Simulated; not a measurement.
## Pd, diamond: geometry optimisation

The calculation used DFT, revPBE, plane waves (420 eV) with PAW, scalar-relativistic. (PAW data from PBE, frozen cores regenerated.)

k-point mesh 10×10×10, Fermi-Dirac smearing 0.1 eV, no spin polarisation. Cell and atoms relax.

Starting structure:

```yaml
crystal:
  lattice:
    - [0.0, 2.7082278367, 2.7082278367]
    - [2.7082278367, 0.0, 2.7082278367]
    - [2.7082278367, 2.7082278367, 0.0]
  atoms:
    - { symbol: Pd, position: [0.125, 0.125, 0.125] }
    - { symbol: Pd, position: [0.875, 0.875, 0.875] }
hamiltonian:
  xc: revpbe
  pseudopotentials:
    kind: paw
    paw:
      Pd: "pseudopotentials/Pd.paw"
basis:
  ecutwfc: 420
  fft_grid_basis: typed
kpoints:
  mp_grid: { grid: [10, 10, 10], shift: [0, 0, 0] }
magnetization:
  spin_polarized: false
scf:
  occupations: { method: fermi_dirac, width: 0.1 }
relax:
  max_steps: 60
  f_tol: 0.01
  cell: {}
```

Question: The pressure at the start is 27.3 GPa. By how much does the volume change?

Answer: From 19.86 to 25.33 Å³ per atom, 27.5 %. The final cell has a = 5.874 Å.

Question: How much energy does the relaxation gain?

Answer: 358.1 meV per atom.

Path of the relaxation (the plane waves are chosen anew near the end, which can shift the energy a little):

| step | E − E(final) (meV/atom) | V (Å³/atom) | P (GPa) | max force (eV/Å) |
| --- | --- | --- | --- | --- |
| 0 | 358.10 | 19.863 | 27.26 | 0.000 |
| 1 | 52.44 | 22.912 | 7.56 | 0.000 |
| 2 | 10.15 | 24.344 | 2.31 | 0.000 |
| 3 | 5.00 | 25.204 | -0.19 | 0.000 |
| 4 | 4.93 | 25.134 | 0.00 | 0.000 |
| 5 | 0.28 | 25.134 | 0.46 | 0.000 |
| 6 | 0.05 | 25.305 | 0.07 | 0.000 |
| 7 | 0.06 | 25.335 | 0.00 | 0.000 |
| 8 | 0.00 | 25.335 | 0.00 | 0.000 |

The revPBE relaxation behind this (2 atoms in its input) took 12 s of wall time on 2 threads of Intel Xeon Platinum 8488C (Sapphire Rapids). Command: `dft run input.yaml --threads 2 --pin off --max-ram 5120MiB --backend cpu --events-out ev --progress --plain --runs-dir out`. The host was shared, and the program was a development build.
